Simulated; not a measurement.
The calculation used an electronic-structure code, DFT PBE, scalar-relativistic, plane waves, PAW. All cells share a 420 eV cutoff and Γ-centred k meshes spaced at most about 0.3 Å⁻¹ (about 0.25 or finer for metals, 2π included). No spin polarisation.

Each guess is relaxed in cell and atoms at zero pressure, on a coarse mesh first where it starts far from rest and then on a converged one. The steps can't lower the symmetry of the start, but it can rise. Energies are static (0 K, no zero-point motion).

Two unrelaxed guesses for Be₃CdS₂:

A.

Space group Cmmm (No. 65). a = 4.707 Å, b = 9.959 Å, c = 3.706 Å, α = 90.00°, β = 90.00°, γ = 90.00°
```csv
atom,site,symmetry,x,y,z
Be,4j,m2m,0.5000,0.3546,0.5000
Be,2b,mmm,0.5000,0.0000,0.0000
Cd,2a,mmm,0.0000,0.0000,0.0000
S,4j,m2m,0.0000,0.3450,0.5000
```

B.

Space group P6mm (No. 183). a = 5.217 Å, b = 5.217 Å, c = 3.664 Å, α = 90.00°, β = 90.00°, γ = 120.00°
```csv
atom,site,symmetry,x,y,z
Be,3c,2mm,0.5000,0.5000,0.4595
Cd,1a,6mm,0.0000,0.0000,0.8888
S,2b,3m.,0.6667,0.3333,0.9631
```

Question: Where do they end, and which end is lower?

Answer: B ends lower, by 11 meV/atom. A: Cmmm at 14.5 Å³/atom → Cmmm at 16.0 Å³/atom; B: P6mm at 14.4 Å³/atom → P6/mmm at 14.2 Å³/atom. Counting S atoms around Be and Cd (those within 1.25 times the shortest such distance or 1.15 times the sum of covalent radii; a plus sign parts nearer from farther groups; the shortest distance is added where it is long for a bond; a slash parts the counts of unlike sites), the end of A has Be 1/4, Cd 8+4 from 3.5 Å and the end of B has Be 4, Cd 12 from 3.6 Å. End of A. Conventional cell: a = 5.552 Å, b = 10.751 Å, c = 3.216 Å. Be on a site of symmetry m2m is surrounded by 1 S at 1.99 Å and 2 Cd at 2.52 Å; around Cd lie 4 Be at 2.52 Å and 2 Be at 2.78 Å; S is surrounded by 1 Be at 1.99 Å and 2 Be at 2.17 Å; 1 more site not described. End of B. Conventional cell: a = 5.598 Å, c = 3.142 Å. Around Be lie 4 S at 2.25 Å, 2 Cd at 2.80 Å and 4 Be at 2.80 Å; around Cd lie 6 Be at 2.80 Å and 2 Cd at 3.14 Å; around S lie 6 Be at 2.25 Å.

Cells without such a test can be saddle points. Shaken at random and relaxed again, the end of B falls into a cell with space group P2_12_12 (No. 18), 0.35 eV/atom lower and the lowest form computed, so it is a saddle point or a shallow minimum. Even the lowest of the cells shown lies +0.04 eV/atom against the elements. For metals, differences of a few meV/atom aren't resolved. Some structure types and database cells were kept out of the candidates from the start, so a known form may be missing.
